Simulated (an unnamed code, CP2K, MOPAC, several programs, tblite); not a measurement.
## Many methods on one cell: BaCd2N2 (CaAl2Si2 type)

BaCd2N2 in the CaAl2Si2 structure, relaxed with r2SCAN in the unnamed code, was computed with several methods. The symmetry is P-3m1 (No. 164, trigonal); conventional cell a = 3.885 Å, c = 6.847 Å, 17.90 Å³ an atom. Ba is surrounded by 6 N at 2.88 Å; Cd is surrounded by 4 N at 2.35–2.54 Å; N is surrounded by 4 Cd at 2.35–2.54 Å and 3 Ba at 2.88 Å. All values are calculated for a non-magnetic cell, which may be hypothetical.

Space group P-3m1 (No. 164). a = 3.885 Å, b = 3.885 Å, c = 6.847 Å, α = 90.00°, β = 90.00°, γ = 120.00°
```csv
atom,site,symmetry,x,y,z
Ba,1a,-3m.,0.0000,0.0000,0.0000
Cd,2d,3m.,0.3333,0.6667,0.6335
N,2d,3m.,0.3333,0.6667,0.2632
```

Gaps and times are for a single point on this cell; volume and bulk modulus come from each method's own relaxation or energy curve at fixed shape, which is too stiff where a cell has free coordinates or axes. Times are rough, from shared hosts (Arm Neoverse V2), and each method has its own mesh and cell size. A double dagger marks a value from a curve with shape and coordinates held. PM6 (MOPAC) and PM7 (MOPAC): levels, charges or heat of formation failed a check of plausibility, so no values are given. PM6 (MOPAC), PM7 (MOPAC), GFN2-xTB (tblite) treat a cluster of cells at its zone centre, which samples few k points: where these miss a band edge, the gap comes out too large for that reason alone. Gaps from k meshes are read at a limited set of points (mesh, symmetry points, PBE's band edges), so each method's own least gap may be somewhat smaller. xTB and the PM methods were fitted mostly to molecules, and can miss a solid's gap by electronvolts. Minimal bases can be far off for gaps. d marks a direct gap, i an indirect one (no mark: not told apart), a dash a value that wasn't computed or didn't pass its checks.

```
                          method              kind  gap (eV)  own volume (Å³/atom)  bulk modulus (GPa)  atoms computed  processor time
light PBE (260 eV, its own mesh)  light plane-wave         0                     –                   –               5           2.2 s
               GFN2-xTB (tblite)     tight binding      0.01                     –                   –              90               –
                             PBE         semilocal         0                 18.33                 81‡               5            14 s
                  PBE/SZV (CP2K)       small basis         0                     –                   –               5               –
                          r2SCAN         semilocal    0.24 d                 17.90                 93‡               5            33 s
                     PM6 (MOPAC)    semi-empirical         –                     –                   –              90               –
                     PM7 (MOPAC)    semi-empirical         –                     –                   –              90               –
                 PBE/DZVP (CP2K)       small basis         0                18.86‡                 80‡               5               –
```

Against r2SCAN (0.24 eV) the nearest gap at the points sampled is that of GFN2-xTB (tblite) (-0.22 eV) and the farthest that of light PBE (260 eV, its own mesh) (-0.24 eV). r2SCAN is only a yardstick of convenience: semilocal gaps usually lie below measured ones, which GLLB-SC and hybrids aim to mend.

Volumes against r2SCAN's: PBE +2.5 %.

Runs without a result: GFN1-xTB (tblite) (single point).

With PBE the bands overlap or touch, or nearly. Semilocal functionals can close a real gap, so this doesn't show a metal; small gaps of other methods may in turn close between the points read or with spin-orbit coupling, and the solid may be a semimetal.

Spin-orbit coupling is left out.
